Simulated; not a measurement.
**Notes on YSi2Ni2**

```
Ni Y Si
1.0
    -0.00765    3.79425   -0.00219
     3.78139   -0.00765   -0.00002
     1.88689    1.89625   -5.09327
Ni Y Si
2 1 2
Direct
  0.74249 0.24061 0.50009
  0.25014 0.74949 0.51264
  0.98842 0.97309 0.00657
  0.37667 0.37570 0.24991
  0.65460 0.65976 0.73534
```

The numbers come from plane-wave PAW DFT: r2SCAN, no spin polarisation, 500 eV, 5×5×4 (shifted by 0, 0, 0.5 steps) k points, fermi-dirac occupations (width 0.1 eV). Nothing was relaxed.

**Electronic structure.** It is a metal, with about 3.9 states/eV a cell as the mean within 0.25 eV of the Fermi level, mostly Ni d (47 %), Si p (23 %) and Y d (22 %).
**Forces.** The largest is on Si5: 2.49 eV/Å, components (-1.82, -1.05, -1.33). It makes 152° with the line to a nearest neighbour, Ni1 at 2.13 Å, pointing away from it.
**Stress.** The pressure is 4.7 GPa (compression positive), so with the atoms held at these fractions the cell would first expand; the forces are large, so a full relaxation may end otherwise. The principal stresses -4.7, 8.7, 10.1 GPa differ, so its shape would change too.

Origin: a cell with some sites substituted, so it need not be a known compound. Caveats: no spin polarisation, so a magnetic state may lie lower; the k mesh is coarse if the cell is a metal; atoms or cell far from equilibrium.

Cost: the run behind this (5 atoms in its input) needed 11 s on 2 threads (processor not recorded). The program was a development build.
